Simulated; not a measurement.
input.yaml

```yaml
crystal:
  lattice:
    - [14.0, 0.0, 0.0]
    - [0.0, 14.4, 0.0]
    - [0.0, 0.0, 14.8]
  atoms:
    - { symbol: Rh, position: [0.5, 0.5, 0.5], spin: 1.0 }
  symmetry: { detect: false, time_reversal: true }
hamiltonian:
  xc: r2scan
  pseudopotentials:
    kind: paw
    paw:
      Rh: "pseudopotentials/Rh.paw"
basis:
  ecutwfc: 500
  fft_grid_basis: typed
kpoints:
  mp_grid: { grid: [1, 1, 1], shift: [0, 0, 0] }
magnetization:
  spin_polarized: true
scf:
  occupations: { method: fermi_dirac, width: 0.01 }
```

and its output:

```
Engine: dft, aarch64-unknown-linux-gnu
Pseudopotentials: kind: paw
Pseudopotential: Rh, paw, valence charge 17, recommended cutoff 500 eV (meta_gga) 
Functional definition: r2SCAN
  parameter k0 = 0.174
  parameter k1 = 0.065
  parameter a1 = 4.9479
  exchange = r2scan_x(k0 = k0, k1 = k1, a1 = a1)
  correlation = r2scan_c
Crystal: 1 atoms, lattice volume = 2983.680 Å³
Basis set: ecut = 500 eV, 75747 PW (Γ), exchange–correlation on 432×432×432 points (64 copies of the dense FFT grid, shifted against one another)
Bands: 13, of which v1, the nominal top of the filled ones, is band 9 counted from 1 (8 counted from 0)
Symmetry: 1 space group operations
k-points: 1
Non-local potential: Rh, projectors of the file, l = 0: 3, l = 1: 2, l = 2: 2, l = 3: 1
PAW form: soft (Blöchl's): semilocal exchange-correlation on the pseudo side does not see the compensation charge
PAW frozen core: Rh, regenerated for the run's functional (the file was generated under x = pbe(κ = 0.804, μ = 0.2195149727645171), c = pbe(β = 0.06672455060314922))
PAW one-centre angular grid: Rh, 590 points (default); XC on 160 Gauss nodes
Initial density: superposition of atomic densities (neutral atoms: chi_scale 0, normalization atom)
Starting moments: Σ|m| = 1 μB on 1 of 1 site
Initial wavefunctions: pseudopotential atomic-orbital guess
Functional: x = r2scan, c = r2scan; τ floored in thin density (d = 2e-4 eV/Å³)
SCF iter   1: F=—  HF=-6407.815584 eV  |F-HF|=—  |Δ(HF+E_count)|=         —  Δρ=4.04e-3 (↑4.04e-3 ↓2.04e-3)  dr2=1.78e0  dr2_τ=2.05e-2  dr2_m=3.49e-2  M=1.396 μB ∫|m|=1.406 μB  β_m=0.76  ethr=3.10e-3  ⟨swp⟩=6.0  Hψ=174  notcnv=0
Mixer restart at iter 1: flushing history
spin=Collinear: Resta preconditioning applied to the charge; magnetization (m = ρ↑ − ρ↓) channel mixes plain (no charge-response kernel on spin).
SCF iter   2: F=—  HF=-6408.380386 eV  |F-HF|=—  |Δ(HF+E_count)|=   5.65e-1  Δρ=1.35e-3 (↑1.28e-3 ↓1.35e-3)  dr2=4.45e-2  dr2_τ=1.40e-2  dr2_m=2.77e-2  M=1.783 μB ∫|m|=1.794 μB  β_m=0.81  ethr=3.10e-3  ⟨swp⟩=4.0  Hψ=73  notcnv=0  κ⁻¹=1.0e0(r=1)
SCF iter   3: F=—  HF=-6410.090081 eV  |F-HF|=—  |Δ(HF+E_count)|=         —  Δρ=9.45e-3 (↑1.15e-3 ↓9.45e-3)  dr2=6.49e-1  dr2_τ=3.23e-2  dr2_m=6.34e-1  M=2.493 μB ∫|m|=2.511 μB  β_m=1.00  ethr=2.62e-4  ⟨swp⟩=3.5  Hψ=48  notcnv=0  κ⁻¹=1.0e0(r=1)
SCF iter   4: F=—  HF=-6409.574634 eV  |F-HF|=—  |Δ(HF+E_count)|=   5.15e-1  Δρ=3.56e-3 (↑1.09e-3 ↓3.56e-3)  dr2=2.44e-1  dr2_τ=8.64e-3  dr2_m=1.19e-1  M=3.000 μB ∫|m|=3.032 μB  β_m=1.00  ethr=2.94e-4  ⟨swp⟩=5.5  Hψ=83  notcnv=0  κ⁻¹=1.0e0(r=1)
SCF iter   5: F=—  HF=-6409.771531 eV  |F-HF|=—  |Δ(HF+E_count)|=   1.97e-1  Δρ=1.22e-3 (↑7.41e-4 ↓1.22e-3)  dr2=3.45e-2  dr2_τ=5.24e-4  dr2_m=3.83e-3  M=3.000 μB ∫|m|=3.040 μB  β_m=1.00  ethr=2.94e-4  ⟨swp⟩=4.0  Hψ=79  notcnv=0  defer=1  κ⁻¹=4.9e-2(r=2)
SCF iter   6: F=—  HF=-6409.812056 eV  |F-HF|=—  |Δ(HF+E_count)|=   4.05e-2  Δρ=5.42e-4 (↑5.42e-4 ↓5.41e-4)  dr2=7.63e-3  dr2_τ=1.97e-4  dr2_m=1.29e-5  M=3.000 μB ∫|m|=3.043 μB  β_m=1.00  ethr=2.03e-4  ⟨swp⟩=2.5  Hψ=45  notcnv=0  defer=1  κ⁻¹=1.7e-3(r=3)
SCF iter   7: F=—  HF=-6409.830612 eV  |F-HF|=—  |Δ(HF+E_count)|=   1.86e-2  Δρ=1.29e-4 (↑1.29e-4 ↓8.30e-5)  dr2=2.52e-4  dr2_τ=1.18e-5  dr2_m=5.69e-5  M=3.000 μB ∫|m|=3.043 μB  β_m=1.00  ethr=4.49e-5  ⟨swp⟩=6.0  Hψ=66  notcnv=0  defer=1  κ⁻¹=1.7e-4(r=4)
SCF iter   8: F=—  HF=-6409.832060 eV  |F-HF|=—  |Δ(HF+E_count)|=   1.45e-3  Δρ=3.43e-5 (↑3.39e-5 ↓3.43e-5)  dr2=3.41e-5  dr2_τ=8.42e-7  dr2_m=2.71e-6  M=3.000 μB ∫|m|=3.042 μB  β_m=1.00  ethr=1.49e-6  ⟨swp⟩=5.5  Hψ=64  notcnv=0  defer=2  κ⁻¹=2.0e-5(r=5)
SCF iter   9: F=—  HF=-6409.832273 eV  |F-HF|=—  |Δ(HF+E_count)|=   2.13e-4  Δρ=1.49e-5 (↑1.49e-5 ↓1.47e-5)  dr2=8.08e-6  dr2_τ=2.48e-7  dr2_m=1.31e-7  M=3.000 μB ∫|m|=3.042 μB  β_m=1.00  ethr=2.01e-7  ⟨swp⟩=4.0  Hψ=55  notcnv=0  defer=1  κ⁻¹=2.4e-6(r=6)
SCF iter  10: F=—  HF=-6409.832380 eV  |F-HF|=—  |Δ(HF+E_count)|=   1.07e-4  Δρ=3.07e-6 (↑3.07e-6 ↓2.43e-6)  dr2=4.16e-7  dr2_τ=2.77e-8  dr2_m=1.36e-8  M=3.000 μB ∫|m|=3.042 μB  β_m=1.00  ethr=4.75e-8  ⟨swp⟩=3.0  Hψ=65  notcnv=0  defer=2  κ⁻¹=3.9e-7(r=7)
SCF iter  11: F=—  HF=-6409.832399 eV  |F-HF|=—  |Δ(HF+E_count)|=   1.94e-5  Δρ=2.05e-6 (↑2.05e-6 ↓2.00e-6)  dr2=9.49e-8  dr2_τ=8.89e-9  dr2_m=4.65e-10  M=3.000 μB ∫|m|=3.042 μB  β_m=1.00  ethr=2.45e-9  ⟨swp⟩=3.5  Hψ=58  notcnv=0  defer=2  κ⁻¹=1.3e-8(r=8)
SCF iter  12: F=—  HF=-6409.832399 eV  |F-HF|=—  |Δ(HF+E_count)|=   2.79e-7  Δρ=7.26e-7 (↑5.58e-7 ↓7.26e-7)  dr2=1.15e-8  dr2_τ=1.02e-9  dr2_m=1.17e-9  M=3.000 μB ∫|m|=3.042 μB  β_m=1.00  ethr=5.58e-10  ⟨swp⟩=2.5  Hψ=43  notcnv=0  defer=2  κ⁻¹=3.1e-8(r=8)
SCF iter  13: F=-6409.832401 eV  HF=-6409.832401 eV  |F-HF|=3.63e-8  |Δ(HF+E_count)|=   1.15e-6  Δρ=1.87e-7 (↑1.47e-7 ↓1.87e-7)  dr2=1.04e-9  dr2_τ=1.45e-11  dr2_m=3.00e-11  M=3.000 μB ∫|m|=3.042 μB  ethr=6.76e-11  ⟨swp⟩=1.0  Hψ=81  notcnv=0
SCF 1 converged in 13 iterations: F = -6409.832401 eV  dr2 = 1.04e-9
iteration 13: the least curvature of the free energy that was read at this close is 0.001 (0.091 in the run's own bands): near zero (its residual is 0.001), and the free energy falls along no way that was tried (none was if the reading's last walks met no value under 0.05)
this state was not tested for a lower state beside it, because the mixer in use, unlike msr1, does not test its closes by its own steps (another_mixer; see scf.mixing.algorithm and scf.lower_state_search)
SCF converged after 13 iterations
Magnetization: 3.0000 μB (10.0000 up, 7.0000 down)
Absolute magnetization: 3.0251 μB (∫|ρ↑−ρ↓|, with the PAW one-centre terms)
Spin contamination: 0.0021 ħ² per cell (⟨S²⟩ above its minimum at these occupations)
Per-site moments (μB) at R_I (Å): [(2.999971671780835, 5.775)]
Free energy (F): -6409.832401 eV
Harris-Foulkes:  -6409.832401 eV  (|F-HF|=3.63e-8)
Internal energy: -6409.832401 eV  (E = F + TS)
E sigma→0 (E₀):  -6409.832401 eV
Fermi energy:    -4.068594 eV
--- Per-component energies (eV) ---
  E_band       = -530.303484
  E_kinetic    = 570.024374
  E_local      = -5331.273059  (includes V_loc(G=0)·N_el)
  E_nonlocal   = 365.817404
  E_hartree    = 2215.771903
  E_xc         = -210.875910
  E_vxc        = -307.241672  (∫ρ·V_xc dr)
  E_paw        = -3609.164586  (= ΣΔE_a)
  E_vpaw       = -281.798251  (= ΣTr[D̂ρ^β])
  E_aug_tail   = 0.000649  (compensation charges beyond the density's cutoff)
  E_vtau       = 22.623171  (kinetic-family band-sum trace: ∫τ·v_τ [+ j·A + Jᵃ·Aᵃ] dr)
  E_ewald      = -409.763215
  E_core_change = -0.369959  (= ΣΔE_core)
  E_smearing   = -0.000000  (= −TS)
  E_closure    = 0.000000  (closes the sum)
  Σ components = -6409.832401   (vs F -6409.832401, Δ=0.00e0)
--- Band table (eV) ---
  k-point 0 ↑: bands = ["-85.2070", "-52.4018", "-52.4018", "-52.4018", "-7.2605", "-7.2605", "-6.2082", "-6.2082", "-6.2081", "-4.8286", "-0.6765", "-0.6755", "-0.6742"]
  k-point 0 ↓: bands = ["-83.1932", "-50.3035", "-50.3035", "-50.3035", "-5.2711", "-5.2711", "-5.2711", "-3.3016", "-3.3016", "-2.8543", "0.1556", "0.2510", "0.2607"]
```

Launched by

```sh
dft run input.yaml --threads 4 --pin off --max-ram 8192MiB --backend cpu --events-out ev --progress --plain --runs-dir out
```

On 4 threads of Arm Neoverse V2 (shared host) this took about 1200 s of wall time and 4700 s of CPU time, with 5.7 GiB at the peak.
